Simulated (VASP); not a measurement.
# F₂: 2 changes to a working input (atomisation energy)

F₂, molecule in box, 2 atoms in the cell. BLYP; PAW potentials F (PBE set).

This input works:

INCAR.step1:
```
PREC     = Accurate       # precision mode
ENCUT    = 525            # plane-wave cutoff, eV
EDIFF    = 1E-6           # SCF threshold, eV
ISMEAR   = 0              # smearing method
SIGMA    = 0.002          # smearing width, eV
LREAL    = F              # projectors in reciprocal space
LASPH    = T              # aspherical terms in the spheres
ALGO     = All            # electronic algorithm
NELM     = 300            # most SCF steps
LWAVE    = F              # write WAVECAR
LCHARG   = F              # write CHGCAR
GGA      = B5             # functional
ALDAX    = 1.0          
AGGAX    = 1.0          
AGGAC    = 1.0          
ALDAC    = 0.0          
ISYM     = 0            
ISPIN    = 2              # spin polarisation
MAGMOM   = 1              # initial moments
ISEARCH  = 1            
LMAXMIX  = 4              # l up to which the mixer works
NBANDS   = 10             # bands
```

INCAR.step2, as INCAR.step1 but for:
```
- SIGMA = 0.002
- ALGO = All
- NELM = 300
- ISPIN = 2
- MAGMOM = 1
- ISEARCH = 1
- LMAXMIX = 4
- NBANDS = 10
+ SIGMA = 0.01
+ ALGO = Normal
+ NELM = 120
+ IBRION = 2
+ NSW = 40
+ EDIFFG = -0.01
```

KPOINTS:
```
Automatic mesh
0
Gamma
  1 1 1
  0 0 0
```

POSCAR.step1:
```
F
1.0
   12.0000000000      0.0000000000      0.0000000000
    0.0000000000     12.4000000000      0.0000000000
    0.0000000000      0.0000000000     12.8000000000
F
1
Direct
    0.5000000000      0.5000000000      0.5000000000
```

POSCAR.step2:
```
F
1.0
   11.2200000000      0.0000000000      0.0000000000
    0.0000000000     11.2200000000      0.0000000000
    0.0000000000      0.0000000000     11.2200000000
F
2
Direct
    0.4454193095      0.5198624156      0.4724181352
    0.5545806905      0.4801375844      0.5275818648
```

Commands (each step's output is kept before the next begins):
```
cat potpaw_PBE.64/F/POTCAR > POTCAR
cp INCAR.step1 INCAR
cp POSCAR.step1 POSCAR
mpirun -np 4 vasp_gam > vasp.out
rm WAVECAR CHG
cp INCAR.step2 INCAR
cp POSCAR.step2 POSCAR
mpirun -np 4 vasp_gam > vasp.out
```

Change A:

```
(step 1)
- ISPIN = 2
- MAGMOM = 1
```

Change B:

Box of the free atom (Å): 12 becomes 3.5.

```
(POSCAR.step1)
-   12.0000000000      0.0000000000      0.0000000000
-    0.0000000000     12.4000000000      0.0000000000
-    0.0000000000      0.0000000000     12.8000000000
+    3.5000000000      0.0000000000      0.0000000000
+    0.0000000000      3.9000000000      0.0000000000
+    0.0000000000      0.0000000000      4.3000000000
```

How does each of the changed runs end?

## Answer

- A: The run ends normally, but its results are wrong: atomisation energy 3.417 in place of 2.085 eV. Free atom without spin.
- B: The run ends normally, but its results are wrong: atomisation energy 2.528 in place of 2.085 eV. Box of the atom far too small (3.5 Å).

Most free atoms have unpaired electrons. Without spin polarisation the atom lies too high, and the solid or molecule seems too strongly bound.
The atom overlaps its periodic images, so it isn't free.

The working inputs serve as the yardstick here. Their own meshes and cutoffs needn't be converged.

Run times: 4 timed runs behind this (inputs of 2 atoms) needed 53 s to 54 min of wall time each, on 4 MPI ranks of Intel Xeon 6975P-C (Granite Rapids). For example: BLYP relaxation, 54 min. The hosts were shared with other jobs.
